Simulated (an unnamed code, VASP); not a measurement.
# H2C10O (OH-terminated C(111)) in two plane-wave programs

Wanted: the spread between two codes on one cell, functional and k mesh. The structure shown is the end of the VASP relaxation below.

Program: the unnamed code. Level of theory: plane waves, with VASP 6.6.1 beside it; single point at PBE and band structure at PBE. Results are calculated unless marked as measured.

## (1) Starting point

The cell holds 13 atoms: 10 C, 2 H and 1 O. Cell: a = 2.527 Å, b = 2.527 Å, c = 27.728 Å, α = 90.0°, β = 90.0°, γ = 60.0°. It derives from C. As first built, before any earlier steps moved the atoms (in the runner's words): 10 layers of C at this functional's lattice, OH on top and H below. Vacuum lies along c.

Structure file:

```cif
data_structure
_symmetry_space_group_name_H-M 'P 1'
_symmetry_Int_Tables_number 1
_cell_length_a 2.5268
_cell_length_b 2.5268
_cell_length_c 27.7282
_cell_angle_alpha 90.000
_cell_angle_beta 90.000
_cell_angle_gamma 60.000
_cell_volume 153.32
loop_
_atom_site_label
_atom_site_type_symbol
_atom_site_fract_x
_atom_site_fract_y
_atom_site_fract_z
_atom_site_occupancy
C1 C 0.34253 0.32143 0.32950 1
C2 C 0.67599 0.65484 0.34711 1
C3 C 0.67615 0.65506 0.40320 1
C4 C 0.00953 0.98842 0.42177 1
C5 C 0.01022 0.98821 0.47760 1
C6 C 0.34375 0.32136 0.49621 1
C7 C 0.34459 0.32032 0.55203 1
C8 C 0.67807 0.65337 0.57067 1
C9 C 0.67775 0.65146 0.62656 1
C10 C 0.01026 0.98341 0.64515 1
H11 H 0.34284 0.32088 0.28944 1
H12 H 0.21714 0.17458 0.70792 1
O13 O 0.99570 0.96666 0.69646 1
```

## (2) VASP: relaxation, PBE

This run makes the geometry at which the two programs are then compared.

Lines of VASP's logs that name or quote its potential files are left out.

Contents of INCAR:

```
SYSTEM = H2C10O
PREC = Normal
ENCUT = 440
EDIFF = 1E-05
NELM = 120
ISMEAR = 0
SIGMA = 0.03
LREAL = Auto
ALGO = Fast
GGA = PE
NBANDS = 37
LORBIT = 11
LWAVE = .FALSE.
LCHARG = .FALSE.
KPAR = 4
IBRION = 2
NSW = 60
ISIF = 2
EDIFFG = -0.03
POTIM = 0.4
MAXMIX = 40
IDIPOL = 3
LDIPOL = .TRUE.
DIPOL = 0.5 0.5 0.505
```

Contents of POSCAR:

```
H2C10O
1.0
    2.5267879902      0.0000000000      0.0000000000
    1.2633939951      2.1882625895      0.0000000000
    0.0000000000      0.0000000000     27.7282334576
C H O
10 2 1
Direct
    0.3333333300      0.3333333300      0.3289066400
    0.6666666700      0.6666666700      0.3475078400
    0.6666666700      0.6666666700      0.4033114400
    0.0000000000      0.0000000000      0.4219126400
    0.0000000000      0.0000000000      0.4777162400
    0.3333333300      0.3333333300      0.4963174400
    0.3333333300      0.3333333300      0.5521210500
    0.6666666700      0.6666666700      0.5707222500
    0.6666666700      0.6666666700      0.6265258500
    0.0000000000      0.0000000000      0.6451270500
    0.3333333300      0.3333333300      0.2885145900
    0.3245226800      0.0000000000      0.7114854100
    0.0000000000      0.0000000000      0.6934532400
```

Contents of KPOINTS:

```
Automatic mesh
0
Gamma
12 12 1
0 0 0
```

PAW data sets: C, H and O (PBE family, release 64).

Launch:

```bash
$ mpirun -np 4 vasp_std
```

Numbers of over 12 decimals in the logs are rounded to 6 here.

The log of the run:

```text
[banner, memory and clock lines left out]
running    4 mpi-ranks, on    1 nodes
 distrk:  each k-point on    1 cores,    4 groups
 distr:  one band on    1 cores,    1 groups

 POSCAR found type information on POSCAR C H O
 POSCAR found :  3 types and      13 ions
 LDA part: xc-table for (Slater+PW92), standard interpolation
 POSCAR, INCAR and KPOINTS ok, starting setup
 FFT: planning ... GRIDC
 FFT: planning ... GRID_SOFT
 FFT: planning ... GRID
 WAVECAR not read
 entering main loop
       N       E                     dE             d eps       ncg     rms          rms(c)
DAV:   1     0.264332616145E+03    0.26433E+03   -0.21211E+04  5524   0.101E+03
DAV:   2    -0.845208127177E+02   -0.34885E+03   -0.32767E+03  7618   0.265E+02
DAV:   3    -0.108570082933E+03   -0.24049E+02   -0.23764E+02  6896   0.698E+01
DAV:   4    -0.109139539839E+03   -0.56946E+00   -0.56750E+00  7454   0.118E+01
DAV:   5    -0.109158129152E+03   -0.18589E-01   -0.18574E-01  7731   0.205E+00    0.146E+01
RMM:   6    -0.105324058512E+03    0.38341E+01   -0.46154E+00  5479   0.954E+00    0.801E+00
RMM:   7    -0.104331437075E+03    0.99262E+00   -0.29243E+00  5477   0.794E+00    0.291E+00
RMM:   8    -0.104286404247E+03    0.45033E-01   -0.33453E-01  5538   0.301E+00    0.717E-01
RMM:   9    -0.104278474313E+03    0.79299E-02   -0.49297E-02  5580   0.108E+00    0.306E-01
RMM:  10    -0.104274867950E+03    0.36064E-02   -0.11742E-02  5517   0.508E-01    0.116E-01
RMM:  11    -0.104274711405E+03    0.15655E-03   -0.47328E-03  5935   0.294E-01    0.104E-01
RMM:  12    -0.104274617391E+03    0.94014E-04   -0.28993E-03  5536   0.218E-01    0.525E-02
RMM:  13    -0.104275001958E+03   -0.38457E-03   -0.73770E-04  5780   0.100E-01    0.325E-02
RMM:  14    -0.104275312861E+03   -0.31090E-03   -0.25073E-04  5369   0.619E-02    0.127E-02
RMM:  15    -0.104275668483E+03   -0.35562E-03   -0.99255E-05  4999   0.344E-02    0.696E-03
RMM:  16    -0.104275805860E+03   -0.13738E-03   -0.28326E-05  4089   0.177E-02    0.408E-03
RMM:  17    -0.104275871377E+03   -0.65517E-04   -0.12018E-05  3831   0.120E-02    0.422E-03
RMM:  18    -0.104275909682E+03   -0.38305E-04   -0.60609E-06  3711   0.833E-03    0.106E-03
RMM:  19    -0.104275934036E+03   -0.24354E-04   -0.31859E-06  3455   0.553E-03    0.153E-03
RMM:  20    -0.104275950368E+03   -0.16333E-04   -0.12230E-06  2574   0.365E-03    0.879E-04
RMM:  21    -0.104275954456E+03   -0.40878E-05   -0.74831E-07  2701   0.364E-03
   1 F= -.10427595E+03 E0= -.10427595E+03  d E =-.104276E+03
[... from here on, the cycles between the ionic steps are left out ...]
   2 F= -.10425930E+03 E0= -.10425930E+03  d E =0.166554E-01
  44 F= -.10459567E+03 E0= -.10459567E+03  d E =-.634509E-03
  45 F= -.10459613E+03 E0= -.10459613E+03  d E =-.464661E-03
  46 F= -.10459625E+03 E0= -.10459625E+03  d E =-.583696E-03
  47 F= -.10459677E+03 E0= -.10459677E+03  d E =-.521973E-03
  48 F= -.10459701E+03 E0= -.10459701E+03  d E =-.760128E-03
  49 F= -.10459737E+03 E0= -.10459737E+03  d E =-.359728E-03
  50 F= -.10459740E+03 E0= -.10459740E+03  d E =-.386742E-03
  51 F= -.10459771E+03 E0= -.10459771E+03  d E =-.308486E-03
  52 F= -.10459772E+03 E0= -.10459772E+03  d E =-.320661E-03
  53 F= -.10459786E+03 E0= -.10459786E+03  d E =-.146732E-03
  54 F= -.10459788E+03 E0= -.10459788E+03  d E =-.162911E-03
  55 F= -.10459804E+03 E0= -.10459804E+03  d E =-.161454E-03
  56 F= -.10459805E+03 E0= -.10459805E+03  d E =-.165115E-03
 curvature:  -2.11 expect dE=-0.372E-03 dE for cont linesearch -0.267E-06
 trial: gam= 0.65202 g(F)=  0.176E-03 g(S)=  0.000E+00 ort =-0.125E-04 (trialstep = 0.911E+00)
 search vector abs. value=  0.688E-03
 bond charge predicted
       N       E                     dE             d eps       ncg     rms          rms(c)
DAV:   1    -0.104598078232E+03   -0.32880E-04   -0.25160E-02  5656   0.864E-01    0.347E-02
RMM:   2    -0.104598094267E+03   -0.16035E-04   -0.43520E-04  5504   0.114E-01    0.161E-02
RMM:   3    -0.104598092317E+03    0.19495E-05   -0.62817E-05  4997   0.416E-02
  57 F= -.10459809E+03 E0= -.10459809E+03  d E =-.460482E-04
 trial-energy change:   -0.000046  1 .order   -0.000052   -0.000153    0.000050
 step:   0.6878(harm=  0.6878)  dis= 0.00195  next Energy=  -104.598104 (dE=-0.576E-04)
 reached required accuracy - stopping structural energy minimisation
```

From OUTCAR (step 2):

```text
ion  position               nearest neighbor table
   1  0.333  0.333  0.329-  11 1.12   2 1.55   2 1.55   2 1.55
   2  0.667  0.667  0.348-   3 1.55   1 1.55   1 1.55   1 1.55
   3  0.667  0.667  0.403-   2 1.55   4 1.55   4 1.55   4 1.55
   4  0.000  0.000  0.422-   5 1.55   3 1.55   3 1.55   3 1.55
   5  0.000  0.000  0.478-   4 1.55   6 1.55   6 1.55   6 1.55
   6  0.333  0.333  0.496-   5 1.55   5 1.55   5 1.55   7 1.55
   7  0.333  0.333  0.552-   8 1.55   8 1.55   8 1.55   6 1.55
   8  0.667  0.667  0.571-   9 1.55   7 1.55   7 1.55   7 1.55
   9  0.667  0.667  0.627-   8 1.55  10 1.55  10 1.55  10 1.55
  10  0.000  0.000  0.645-  13 1.34   9 1.55   9 1.55   9 1.55
  11  0.333  0.333  0.289-   1 1.12
  12  0.325  0.000  0.711-  13 0.96
  13  0.000  0.000  0.693-  12 0.96  10 1.34

  LATTYP: Found a hexagonal cell.
 ALAT       =     2.5267879902
 C/A-ratio  =    10.9737079506

 Subroutine GETGRP returns: Found  1 space group operations
 (whereof  1 operations were pure point group operations)

The static configuration has the point symmetry C_1 .

 Found     74 irreducible k-points:

   k-points           NKPTS =     74   k-points in BZ     NKDIM =     74   number of bands    NBANDS=     37

   dimension x,y,z NGX =    14 NGY =   14 NGZ =  144
   dimension x,y,z NGXF=    28 NGYF=   28 NGZF=  288

   ENCUT  =  440.0 eV  32.34 Ry    5.69 a.u.   4.32  4.32 47.42*2*pi/ulx,y,z

   NELECT =      48.0000    total number of electrons

 k-points in reciprocal lattice and weights: Automatic mesh
   0.00000000  0.00000000  0.00000000       0.007
   0.08333333 -0.00000000  0.00000000       0.014
   0.08333333  0.08333333  0.00000000       0.014
   0.00000000  0.08333333  0.00000000       0.014
   0.16666667  0.00000000  0.00000000       0.014
   0.16666667  0.16666667  0.00000000       0.014
   0.00000000  0.16666667  0.00000000       0.014
   0.25000000 -0.00000000  0.00000000       0.014
   0.25000000  0.25000000  0.00000000       0.014
[...]
0.41666667 -0.33333333  0.00000000       0.014
  -0.33333333  0.33333333  0.00000000       0.014

 dipolmoment           0.000000      0.000000      0.051923 electrons x Angstroem

 average (electrostatic) potential at core
       1 -53.4290       2 -53.5734       3 -53.5845       4 -53.5830       5 -53.5926
       6 -53.5936       7 -53.5866       8 -53.6131       9 -53.3090      10 -54.2889
      11 -36.5549      12 -37.3343      13 -73.9786

 E-fermi :   2.3930

 k-point     1 :       0.0000    0.0000    0.0000
  band No.  band energies     occupation
    ...
     20       0.3328      2.00000
     21       0.8788      2.00000
     22       1.1105      2.00000
     23       1.4144      2.00000
     24       2.1788      2.00000
     25       4.0326      0.00000
     26       5.3385      0.00000
     27       5.7946      0.00000
     28       6.7219      0.00000
     29       6.9725      0.00000
    ...

 k-point     2 :       0.0833   -0.0000    0.0000
  band No.  band energies     occupation
    ...
     20       0.1310      2.00000
     21       0.4717      2.00000
     22       0.6678      2.00000
     23       1.0858      2.00000
     24       1.8388      2.00000
     25       4.1930      0.00000
     26       5.5343      0.00000
     27       5.9886      0.00000
     28       6.8519      0.00000
     29       7.1941      0.00000
    ...

 k-point     3 :       0.0833    0.0833    0.0000
  band No.  band energies     occupation
    ...
     20       0.0776      2.00000
     21       0.3806      2.00000
     22       0.7638      2.00000
     23       0.8784      2.00000
     24       2.0445      2.00000
     25       4.1930      0.00000
     26       5.5342      0.00000
     27       5.9996      0.00000
     28       6.8601      0.00000
     29       7.2145      0.00000
    ...

  Total        1.8013720      2.2100501     -0.9240916     -0.3206689      0.0777643     -0.0828442
  in kB       18.8245041     23.0952286     -9.6568427     -3.3510195      0.8126437     -0.8657297
  external PRESSURE =      10.7542967 kB  Pullay stress =       0.0000000 kB

  energy-cutoff  :      440.00
  volume of cell :      153.32
      direct lattice vectors                 reciprocal lattice vectors
     2.526787990  0.000000000  0.000000000     0.395759361 -0.228491774  0.000000000
     1.263393995  2.188262589  0.000000000     0.000000000  0.456983547  0.000000000
     0.000000000  0.000000000 27.728233458     0.000000000  0.000000000  0.036064324

 POSITION                                       TOTAL-FORCE (eV/Angst)
 -----------------------------------------------------------------------------------
      1.27159      0.70338      9.13645         0.009903      0.001059      0.008810
      2.53541      1.43296      9.62467        -0.005884      0.000763      0.009356
      2.53609      1.43344     11.17998         0.002596      0.000086     -0.017133
      1.27285      2.16293     11.69485         0.005567     -0.002889     -0.010372
      1.27431      2.16246     13.24290        -0.004914     -0.001548      0.004078
      1.27458      0.70321     13.75912        -0.002290     -0.005389     -0.005639
      1.27540      0.70095     15.30693        -0.004755     -0.002255      0.007355
      2.53879      1.42974     15.82362         0.004620     -0.001328      0.000870
      2.53558      1.42556     17.37340        -0.003793     -0.002074      0.003670
      1.26837      2.15196     17.88897        -0.004436      0.002149      0.009722
      1.27169      0.70218      8.02565        -0.000315      0.004959      0.014028
      0.76923      0.38204     19.62944        -0.006890      0.001556     -0.011519
      3.73719      2.11531     19.31166         0.010593      0.004911     -0.013227
 -----------------------------------------------------------------------------------
    total drift:                                0.005948      0.018302     -0.006061

  FREE ENERGIE OF THE ION-ELECTRON SYSTEM (eV)
  ---------------------------------------------------
  free  energy   TOTEN  =      -104.5980923174 eV

  energy  without entropy=     -104.5980923174  energy(sigma->0) =     -104.59809232

 reached required accuracy - stopping structural energy minimisation

 vacuum level on the upper side and lower side of the slab         6.508         4.792

 total charge
# of ion       s       p       d       tot
------------------------------------------
    1        0.839   1.758   0.000   2.597
    2        0.829   1.744   0.000   2.572
    3        0.831   1.740   0.000   2.571
    4        0.830   1.743   0.000   2.574
    5        0.830   1.742   0.000   2.573
    6        0.830   1.742   0.000   2.573
    7        0.830   1.742   0.000   2.573
    8        0.830   1.739   0.000   2.570
    9        0.836   1.756   0.000   2.592
   10        0.826   1.685   0.000   2.511
   11        0.646   0.041   0.000   0.686
   12        0.581   0.125   0.000   0.705
   13        1.577   3.646   0.000   5.223
--------------------------------------------------
tot         11.115  21.203   0.000  32.318

[... 3 further parts left out ...]
```

(Part 1 of 3 ends here.)

[Lines on the potential files, build, host, timing and source positions are cut from VASP's logs without a mark.]

[Logs are printed without paths, hosts, clocks, repeated set-up lines and the standing remarks that a program may print on its own settings, such as how far it seeks lower states.]

[Hosts, paths, dates, database ids (printed as entryN), source tags and the programs' standing remarks are cut or masked in the printed files.]
